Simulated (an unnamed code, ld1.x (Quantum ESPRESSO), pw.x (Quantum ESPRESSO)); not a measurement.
**pw.x on bcc Au: one setting changed**

Potential: ultrasoft, ld1.x (Quantum ESPRESSO) 7.5, PBE; core [Xe] 4f14, reference 5d10 6s1 6p0; waves: 6s (bound): rcut 1.50, rcutus 2.05 bohr; 6s channel at 2.85 Ry: rcut 1.50, rcutus 2.05 bohr; 6p (bound, empty): rcut 3.40, rcutus 4.00 bohr; 6p channel at 1.72 Ry: rcut 3.40, rcutus 4.00 bohr; 5d (bound): rcut 1.90, rcutus 2.50 bohr; 5d channel at -0.1 Ry: rcut 1.90, rcutus 2.50 bohr; local part: all-electron potential smoothed inside 2.15 bohr (lloc = -1); core correction: a·sin(br)/r model core inside 1.65 bohr; augmentation: PSQ, inside the norm-conserving radii.

The reference run (k-mesh 14³, cutoffs 40/320 Ry, Fermi–Dirac 0.01 Ry, mixing_beta 0.4, conv_thr 1e-9, no spin) gives 1.57 GPa at 18.006 Å³/atom, where all-electron LAPW gives 0.07 GPa. This run, with its own iteration cap, changes degauss to 0, a wrong or extreme entry chosen on purpose.

```
&control
  calculation='scf', prefix='x', pseudo_dir='./', outdir='./tmp', tstress=.true., disk_io='none'
/
&system
  ibrav=0, nat=1, ntyp=1, ecutwfc=40, ecutrho=320, nbnd=13,
  occupations='smearing', smearing='fd', degauss=0
/
&electrons
  conv_thr=1e-09, mixing_beta=0.4, electron_maxstep=70
/
ATOMIC_SPECIES
Au 1.0 Au.UPF
CELL_PARAMETERS angstrom
  -1.65114704 1.65114704 1.65114704
  1.65114704 -1.65114704 1.65114704
  1.65114704 1.65114704 -1.65114704
ATOMIC_POSITIONS crystal
Au 0.0000 0.0000 0.0000
K_POINTS automatic
14 14 14 0 0 0
```

```bash
pw.x < Au.scf.in > Au.scf.out
```

**Question.** How does the run end?

**Answer.** It stops with "set_occupations: smearing requires a value for gaussian broadening (degauss)".

```
Error in routine  set_occupations (1):
      smearing requires a value for gaussian broadening (degauss)
```

Run time: one of the runs behind this took 1.8 s on one thread of Arm Neoverse V1. The host was shared with other jobs.
